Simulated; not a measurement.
Method: DFT PBE, scalar-relativistic, plane waves, PAW. Settings: cutoff 420 eV, Γ-centred meshes spaced at most about 0.3 Å⁻¹, and about 0.25 Å⁻¹ or finer for metals (2π included), Gaussian smearing. No spin polarisation.

These are static total energies at zero pressure.

Two forms of MgBe2Te2O were relaxed alike.

A.

```cif
data_structure
_symmetry_space_group_name_H-M 'P4mm'
_symmetry_Int_Tables_number 99
_cell_length_a 3.6794
_cell_length_b 3.6794
_cell_length_c 10.1076
_cell_angle_alpha 90.000
_cell_angle_beta 90.000
_cell_angle_gamma 90.000
_cell_volume 136.83
loop_
_atom_site_label
_atom_site_type_symbol
_atom_site_symmetry_multiplicity
_atom_site_Wyckoff_symbol
_atom_site_fract_x
_atom_site_fract_y
_atom_site_fract_z
_atom_site_occupancy
Mg1 Mg 1 a 0.00000 0.00000 0.60694 1
Be1 Be 2 c 0.50000 0.00000 0.14645 1
Te1 Te 1 b 0.50000 0.50000 0.69776 1
Te2 Te 1 a 0.00000 0.00000 0.30359 1
O1 O 1 b 0.50000 0.50000 0.09881 1
```

B.

```cif
data_structure
_symmetry_space_group_name_H-M 'P-3m1'
_symmetry_Int_Tables_number 164
_cell_length_a 3.9510
_cell_length_b 3.9510
_cell_length_c 7.8083
_cell_angle_alpha 90.000
_cell_angle_beta 90.000
_cell_angle_gamma 120.000
_cell_volume 105.56
loop_
_atom_site_label
_atom_site_type_symbol
_atom_site_symmetry_multiplicity
_atom_site_Wyckoff_symbol
_atom_site_fract_x
_atom_site_fract_y
_atom_site_fract_z
_atom_site_occupancy
Mg1 Mg 1 b 0.00000 0.00000 0.50000 1
Be1 Be 2 d 0.33333 0.66667 0.30164 1
Te1 Te 2 d 0.33333 0.66667 0.79660 1
O1 O 1 a 0.00000 0.00000 0.00000 1
```

**Question.** Which would you expect to be lower, and how large is the difference?

**Answer.** A is lower, by 0.75 eV/atom. A has space group P4mm (No. 99), 22.8 Å³/atom and no gap on its mesh; B has space group P-3m1 (No. 164), 17.6 Å³/atom and no gap. Counting O or Te atoms around Be and Mg (for each partner element, those within 1.25 times its shortest distance or 1.15 times the sum of covalent radii, where it is the nearest in units of that sum or under 1.3; a plus sign parts groups by distance over the sum of covalent radii), A has Mg 5, Be 2+2 and B has Mg 6, Be 3. Both come from invented guesses.

No dispersion correction is applied, so the spacing and binding between layers, chains or molecules are poorly described (P4mm, P-3m1), and this can change margins and order among such cells. These runs have no spin–orbit coupling, which can matter for Te. Cells relaxed within their symmetry can be saddle points.
